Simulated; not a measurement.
IrS in the zincblende structure

Level of theory: DFT, PBE, scalar-relativistic, no spin polarisation; plane waves to 420 eV with PAW datasets, 10×10×10 k-mesh, Gaussian smearing of 0.05 eV; PAW files: the program's generated set soft_2.

```xyz
2
Lattice="0.0000 2.6365 2.6365 2.6365 0.0000 2.6365 2.6365 2.6365 0.0000" Properties=species:S:1:pos:R:3 pbc="T T T"
Ir    0.0000    0.0000    0.0000
S     1.3182    1.3182    1.3182
```

The structure was built from a prototype; whether the compound forms in it isn't claimed.

The geometry was relaxed with PBE and stays fixed; the gap of the first row includes a band path, the others are on their meshes. A negative pressure means that the level wants a smaller cell.

```csv
level,k-mesh,gap (eV),P (GPa),rough cost (core-min)
PBE,10×10×10,metal,0.0,–
r²SCAN,"10×10×10, 500 eV",metal,-3.3,0.11
LDA,10×10×10,metal,-8.4,0.05
PBE with spin–orbit coupling,10×10×10,metal,0.4,0.25
```

(1) And under PBEsol (10×10×10): gap, pressure?

Answer:

(1) Gap zero (metallic), pressure -5.6 GPa; cost roughly 2.8 core-seconds.

**Reading the ladder.**

To first order a pressure P at this geometry moves the equilibrium volume by ΔV/V ≈ P/B0, with B0 = 153 GPa from PBE's equation of state: r²SCAN −3.33/153.2 = −2.2 %, about 17.9 Å³/atom; PBEsol −5.63/153.2 = −3.7 %, about 17.7 Å³/atom; LDA −8.44/153.2 = −5.5 %, about 17.3 Å³/atom (from 18.33). These are estimates, not relaxations.

The pressures rise from LDA over PBEsol to PBE. The gradient terms favour an uneven density and so weaken the binding; PBEsol's are smaller than PBE's, and LDA has none.

The cell is a metal with an odd number of electrons, and spin polarisation wasn't tried.

Pressures are a third of the stress tensor's trace; costs are rough, on shared cores (Arm Neoverse V2).
